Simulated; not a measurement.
Structure search for SiGe3Pt

These are results of an electronic-structure code, DFT PBE, scalar-relativistic, plane waves, PAW, not measurements. All cells share a 420 eV cutoff and Γ-centred k meshes spaced at most about 0.3 Å⁻¹ (about 0.25 or finer for metals, 2π included). No spin polarisation.

The zero of energy is the elements' standard structures at the same level; no fitted shifts are applied.

These are static total energies at zero pressure. Only the structures computed here compete, so a lower one can exist. For metals, differences of a few meV/atom aren't resolved. These runs have no spin–orbit coupling, which can matter for Pt.

Invented guesses were relaxed alike, and ends that match in structure were merged. ΔE counts from the first row. Coordination counts Ge atoms around Pt and Si (those within 1.25 times the shortest such distance or 1.15 times the sum of covalent radii; a plus sign parts nearer from farther groups).

```tsv
#	reached from	type and space group	atoms	Å³/atom	coordination	ΔE (meV/atom)	gap on mesh (eV)
1	a cell proposed by chemical analogy	P3m1 (No. 156)	5	21.8	Si 4, Pt 6	0	0.00
2	a cell proposed by chemical analogy	P3_121 (No. 152)	15	18.8	Si 2+2, Pt 6	9	0.00
3	a cell proposed by chemical analogy	P3_121 (No. 152)	15	18.5	Si 2+2, Pt 5	10	0.00
4	InGaO3 type (P6_3/mmc)	P6_3/mmc (No. 194)	10	21.7	Si 6, Pt 5	156	0.00
```

The lowest: Space group P3m1 (No. 156), trigonal, a = 4.058 Å, c = 7.634 Å. Si is surrounded by 4 Ge at 2.46 Å; Ge on its first site is surrounded by 3 Si at 2.46 Å and 1 Ge at 2.56 Å; Ge on its second site has 3 Pt at 2.52 Å, 1 Ge at 2.56 Å and 3 Ge at 3.00 Å; around Ge on its third site lie 1 Si at 2.46 Å, 3 Pt at 2.53 Å and 3 Ge at 3.00 Å; Pt is surrounded by 6 Ge at 2.52–2.53 Å. Its energy over the elements is −0.09 eV/atom. It lies below the elements, which doesn't yet make it stable against other compounds or structures. An observed structure of this formula, if there is one, may be missing.

```xyz
5
Lattice="4.0577 0.0000 0.0000 -2.0289 3.5141 0.0000 0.0000 0.0000 7.6342" Properties=species:S:1:pos:R:3 pbc="T T T"
Si    0.0000    0.0000    3.4228
Ge    2.0289    1.1714    4.1580
Ge    2.0289    1.1714    6.7170
Ge    0.0000    0.0000    0.9601
Pt    0.0000    2.3427    0.0105
```

The second: Space group P3_121 (No. 152), trigonal, a = 6.410 Å, c = 7.914 Å. Si is surrounded by 1 Pt at 2.48 Å, 2 Ge at 2.49 Å, 2 Si at 2.68 Å and 2 Ge at 2.88 Å; Ge on a site of symmetry 2 is surrounded by 2 Ge at 2.53 Å, 2 Pt at 2.67 Å and 2 Si at 2.88 Å; Ge on a site of symmetry 1 has 1 Si at 2.49 Å, 1 Ge at 2.53 Å and 2 Pt at 2.57 Å; Pt is surrounded by 1 Si at 2.48 Å and 6 Ge at 2.57–2.67 Å. The shortest distance is 2.46 Å (Si–Ge) in the first and 2.48 Å (Si–Pt) in the second. The first holds Ge–Ge pairs (shortest 2.56 Å); the second holds Ge–Ge units of three or more atoms (shortest 2.53 Å). Cells relaxed within their symmetry can be saddle points.

```cif
data_structure
_symmetry_space_group_name_H-M 'P3_121'
_symmetry_Int_Tables_number 152
_cell_length_a 6.4098
_cell_length_b 6.4098
_cell_length_c 7.9144
_cell_angle_alpha 90.000
_cell_angle_beta 90.000
_cell_angle_gamma 120.000
_cell_volume 281.60
loop_
_atom_site_label
_atom_site_type_symbol
_atom_site_symmetry_multiplicity
_atom_site_Wyckoff_symbol
_atom_site_fract_x
_atom_site_fract_y
_atom_site_fract_z
_atom_site_occupancy
Si1 Si 3 a 0.04172 0.04172 0.00000 1
Ge1 Ge 3 b 0.62396 0.00000 0.83333 1
Ge2 Ge 6 c 0.27998 0.79881 0.62440 1
Pt1 Pt 3 a 0.65537 0.65537 0.00000 1
```

Some types were kept out of the candidates beforehand, so the set may lack a known form.
